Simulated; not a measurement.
Te3Pd: from a trial structure to a relaxed crystal

The calculation used DFT PBE, scalar-relativistic, plane waves, PAW. Cutoff 420 eV, Γ-centred k mesh, Gaussian smearing, no spin polarisation in the final step.

The start puts Te3Pd on the Ni3Sn (D0_19) structure type (P6_3/mmc, No. 194), with Pd in place of Sn, Te in place of Ni, at a guessed volume.

```
Te Pd
1.0
     6.90761    0.00000    0.00000
    -3.45380    5.98216    0.00000
     0.00000    0.00000    5.54442
Te Pd
6 2
Direct
  0.83300 0.66600 0.25000
  0.16700 0.83300 0.75000
  0.33400 0.16700 0.25000
  0.16700 0.33400 0.75000
  0.83300 0.16700 0.25000
  0.66600 0.83300 0.75000
  0.33333 0.66667 0.25000
  0.66667 0.33333 0.75000
```

Cell and atoms relax at zero pressure; the relaxation can't lower the symmetry of the start. After a coarse first stage the cell is made exact in the group found at 0.06 Å.

Energies over the elements count from the elements' standard structures at the same level, with no empirical corrections.

**Question.** What does it relax into?

**Answer.** It keeps P6_3/mmc (No. 194), but not the shape of the type it started on. Conventional cell: a = 8.436 Å, c = 3.803 Å. Te is coordinated by 2 Pd at 2.73 Å; Pd has 6 Te at 2.73 Å.

```xyz
8
Lattice="8.4364 0.0000 0.0000 -4.2182 7.3062 0.0000 0.0000 0.0000 3.8029" Properties=species:S:1:pos:R:3 pbc="T T T"
Te    4.2182    4.3954    0.9507
Te   -1.6974    5.8508    2.8522
Te    2.5208    1.4554    0.9507
Te    0.0000    2.9107    2.8522
Te    5.9157    1.4554    0.9507
Te    1.6974    5.8508    2.8522
Pd    0.0000    4.8708    0.9507
Pd    4.2182    2.4354    2.8522
```

**Question.** What are its volume, energy, density and gap?

**Answer.** The volume per atom is 29.30 Å³. The density is 6.93 g/cm³. The energy over the elements is 0.00 eV/atom and the gap on the 6×6×10 mesh is 0 eV (a metal).

The final run used a 6×6×10 mesh on its 8-atom cell and 0.10 eV smearing. For metals, differences of a few meV/atom aren't resolved. Spin–orbit coupling is left out. A structure relaxed within its symmetry needn't be a true minimum.

Cost: 3 runs of about 8.1 core-minutes in all, on AMD EPYC 7R43 (Zen 3) (shared hosts).